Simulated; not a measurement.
# Is this TiV₂O₆ structure a true minimum?

The cell was found from a structure generator's guess, not taken from experiment.

All numbers below come from an electronic-structure code, DFT PBE, scalar-relativistic, plane waves, PAW. Cutoff 420 eV; k points 8×8×6 on the computed 9-atom cell (Γ-centred); Gaussian smearing, width 0.10 eV; collinear spin from starting moments 0.2 0.7 0.7 0.0 0.0 0.0 0.0 0.0 0.0 μB.

The cell below (9 atoms, space group C2 (No. 5)) is relaxed within its symmetry.

```xyz
9
Lattice="4.9404 -2.7988 0.0008 4.9404 2.7988 0.0008 -0.0174 0.0000 6.2415" Properties=species:S:1:pos:R:3 pbc="T T T"
Ti    4.9317   -0.0062    3.1215
V     2.4694    1.4024    5.2023
V     7.3940    1.4024    1.0408
O     3.8874    1.0348    4.2068
O     2.1499    0.0113    0.0065
O     3.8449   -1.0460    2.0795
O     5.9760    1.0348    2.0362
O     7.7135    0.0113    6.2366
O     6.0185   -1.0460    4.1636
```

For the test it was strained at random (σ = 1.5 % a component), the atoms were moved at random (σ = 0.05 Å), and all was relaxed again on a coarse 4×4×4 mesh (in the run’s order of axes) with 0.20 eV smearing, with no symmetry imposed.

No Hubbard U is applied to the open shell of Ti and V. The magnetic state reached may not be the lowest.

Problem. Does it come back?

Solution. It returns, within 1 meV/atom of the unmoved cell on that mesh and with the same symmetry when read at 0.1 Å (P1 at 0.01 Å, so small strains and shifts remain). No instability shows in this cell; modes of other wave vectors, which need another repeat, aren't tested.

Wall-clock times with 9 atoms in the input, where recorded: PBE single point, 14 s; PBE cell relaxation (2 runs), 1.9 to 2.6 min each. They ran on 4 threads of Intel Xeon Platinum 8259CL (Skylake/Cascade Lake). Launch command: `dft run input.yaml --threads 4 --pin off --max-ram 8192MiB --backend cpu --events-out ev --progress --plain --runs-dir out`. This isn't a like-for-like benchmark. The hosts were shared with other jobs. The program was a development build.
